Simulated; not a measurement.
System: AuIO (dumbbells prototype, strained and with displaced atoms), 3 atoms in the cell.

The calculation used PBE, plane waves, PAW datasets (generated soft set 1).

Cutoff 600 eV; k-mesh 2×2×2 shifted by (0.5, 0.5, 0.5) steps; Fermi–Dirac smearing of 0.15 eV; no spin polarisation; no spin–orbit coupling.

```
I Au O
1.0
    -3.23647    0.14237    3.31590
    -0.04557    3.39330    3.41270
    -3.41892    3.47895   -0.04008
I Au O
1 1 1
Direct
  0.02653 0.92835 0.32441
  0.44367 0.35189 0.74637
  0.57811 0.49263 0.89259
```

Q: Would the cell expand or shrink if it were free to relax?

A: The pressure is 14.92 GPa, so at these settings the cell is compressed and would expand.

Q: Which atom feels the largest force? Give all forces.

A: O3, 11.214 eV/Å.

```csv
atom,Fx (eV/Å),Fy (eV/Å),Fz (eV/Å)
I1,0.263,-0.192,-0.379
Au2,6.158,-6.661,-5.750
O3,-6.421,6.853,6.128
```

The stress includes the program's correction for the finite plane-wave basis.

The k-mesh is coarse, so these values belong to this mesh and can lie far from the converged ones. The elements were drawn onto a prototype; most such cells aren't known phases. Spin polarisation is left out, and a magnetic state may lie lower.
